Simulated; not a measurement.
**Pd$_{3}$PtS$_{8}$ (P2/m) at 2 levels of theory**

One geometry, relaxed with PBE; plane waves with PAW potentials, scalar-relativistic. No spin polarisation. Gaps are the least over mesh and band path; pressure is positive in compression.

```
CELL_PARAMETERS angstrom
8.75207 0.00000 0.26761
0.00000 3.56212 0.00000
-0.07376 0.00000 8.88493
ATOMIC_POSITIONS crystal
Pd 0.00000 0.00000 0.00000
Pd 0.24970 0.50000 0.75037
Pd 0.75030 0.50000 0.24963
Pt 0.50000 0.00000 0.50000
S 0.81739 0.50000 0.98657
S 0.06711 0.00000 0.73701
S 0.31748 0.50000 0.48651
S 0.56691 0.00000 0.23699
S 0.68252 0.50000 0.51349
S 0.93289 0.00000 0.26299
S 0.18261 0.50000 0.01343
S 0.43309 0.00000 0.76301
```

```csv
level,cutoff (eV),k mesh,gap (eV),pressure (GPa)
PBE,420,4×8×4,0.89,0.0
```

Question: What comes out on the same cell with r2SCAN?

Answer:
| level | cutoff (eV) | k mesh | gap (eV) | pressure (GPa) |
| --- | --- | --- | --- | --- |
| r2SCAN | 500 | 4×8×4 | 1.02 | -1.7 |

Spin-orbit coupling matters for the bands of heavy elements and is left out. The cell holds layers, chains or molecules and no dispersion correction was added, so their binding is poorly described.

It was reached by relaxing an invented guess, and it needn't be the stable form of this composition.

Wall times with 12 atoms in the input, where recorded: PBE single point, 88 s; PBE cell relaxation, 1.8 min; r2SCAN single point, 2.6 min. They ran on 4 threads of Arm Neoverse V2. This isn't a like-for-like benchmark. The hosts were shared with other jobs. The program was a development build.
